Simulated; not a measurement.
## Formation energy of TlF

```yaml
crystal:
  lattice:
    - [0.00000, 2.84423, 2.84530]
    - [2.84239, 0.00000, 2.84530]
    - [2.84239, 2.84423, 0.00000]
  atoms:
    - { symbol: Tl, position: [0.00000, 0.00000, 0.00000] }
    - { symbol: F, position: [0.50000, 0.50000, 0.50000] }
```

The cell comes from a relaxation on PAW files under the same functional, begun from a database entry that needn't be the ground state.

Computed with an electronic-structure code; functional PBE, scalar-relativistic. Settings: a Γ-centred 9×9×9 k mesh, Fermi–Dirac smearing of 0.02 eV, no spin polarisation. Methods: LAPW: all electrons, basis error target 0.5 meV/atom; PAW: frozen-core files, cutoff 420 eV.

The elements are taken as F F2 gas, Tl hcp, each relaxed on PAW files under the same functional and computed by the same method as the compound; zero-point and thermal terms are left out.

Spin–orbit coupling is left out, which matters for the heavy atoms.

Q: Give the formation energy by each method, with the residual pressure at this cell and the LAPW gap.

A: 

```
method  ΔE(formation) (eV/atom)  P at this cell (GPa)  gap (eV)
  LAPW                   -1.692                 -0.01      2.25
   PAW                   -1.695                  0.00         –
```

Q: Give the LAPW value for one formula unit in kJ/mol.

A: -1.692 eV/atom × 2 atoms × 96.485 kJ/(mol·eV) = -326.5 kJ/mol, at zero temperature and without zero-point motion.

Q: How does the cell move when LAPW relaxes it further?

A: It takes no step: the LAPW pressure of -0.01 GPa and the forces already lie within the run's tolerances.

Run times: 3 timed runs behind this (inputs of 2 atoms) took 6.7 to 46 s of wall time each, on one thread of Arm Neoverse V1. Launch command: `dft run input.yaml --threads 1 --pin off --max-ram 2048MiB --backend cpu --events-out ev --progress --plain --runs-dir out`. The hosts were shared, so the times are rough. The program was a development build.
